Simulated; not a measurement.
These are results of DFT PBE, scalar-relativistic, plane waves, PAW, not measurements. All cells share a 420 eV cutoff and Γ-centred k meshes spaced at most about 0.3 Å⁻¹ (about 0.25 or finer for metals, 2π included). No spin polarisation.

These are static total energies at zero pressure.

Problem. Order these relaxed structures of GaSn4S3 by energy, lowest first, with the energy over the lowest of them.
A.

Space group P4/mmm (No. 123). a = 4.099 Å, b = 4.099 Å, c = 11.667 Å, α = 90.00°, β = 90.00°, γ = 90.00°
| atom | site | symmetry | x | y | z |
| --- | --- | --- | --- | --- | --- |
| Ga | 1c | 4/mmm | 0.5000 | 0.5000 | 0.0000 |
| Sn | 2h | 4mm | 0.5000 | 0.5000 | 0.2496 |
| Sn | 1a | 4/mmm | 0.0000 | 0.0000 | 0.0000 |
| Sn | 1b | 4/mmm | 0.0000 | 0.0000 | 0.5000 |
| S | 1d | 4/mmm | 0.5000 | 0.5000 | 0.5000 |
| S | 2g | 4mm | 0.0000 | 0.0000 | 0.7464 |

B.

Space group Pm-3m (No. 221). a = 5.814 Å, b = 5.814 Å, c = 5.814 Å, α = 90.00°, β = 90.00°, γ = 90.00°
```json
{"atom": "Ga", "site": "1b", "symmetry": "m-3m", "x": "0.5000", "y": "0.5000", "z": "0.5000"}
{"atom": "Sn", "site": "3d", "symmetry": "4/mm.m", "x": "0.5000", "y": "0.0000", "z": "0.0000"}
{"atom": "Sn", "site": "1a", "symmetry": "m-3m", "x": "0.0000", "y": "0.0000", "z": "0.0000"}
{"atom": "S", "site": "3c", "symmetry": "4/mm.m", "x": "0.0000", "y": "0.5000", "z": "0.5000"}
```

C.

Space group Pm-3m (No. 221). a = 5.792 Å, b = 5.792 Å, c = 5.792 Å, α = 90.00°, β = 90.00°, γ = 90.00°
```
atom  site  symmetry       x       y       z
  Ga    1a      m-3m  0.0000  0.0000  0.0000
  Sn    3d    4/mm.m  0.5000  0.0000  0.0000
  Sn    1b      m-3m  0.5000  0.5000  0.5000
   S    3c    4/mm.m  0.5000  0.0000  0.5000
```

Solution. C (0 meV/atom), A (45 meV/atom), B (72 meV/atom). Counting S atoms around Ga and Sn (those within 1.25 times the shortest such distance or 1.15 times the sum of covalent radii; the shortest distance is added where it is long for a bond; a slash parts the counts of unlike sites): C has Ga 12 from 4.1 Å, Sn 4 from 2.9 Å/6 from 2.9 Å; A has Ga 8 from 4.1 Å, Sn 2 from 3.0 Å/5 from 2.9 Å/6; B has Ga 6 from 2.9 Å, Sn 4 from 2.9 Å/12 from 4.1 Å. All come from invented guesses.

The k mesh leaves some 4 meV/atom of noise in the energy of each metallic cell. In Pm-3m at 24.3 Å³/atom, P4/mmm, Pm-3m at 24.6 Å³/atom an odd number of electrons in the primitive cell allows no gap without spin; a larger cell or a magnetic state could open one. Cells relaxed within their symmetry can be saddle points. Some candidate types were left out of the draw beforehand, so a known form may be missing.
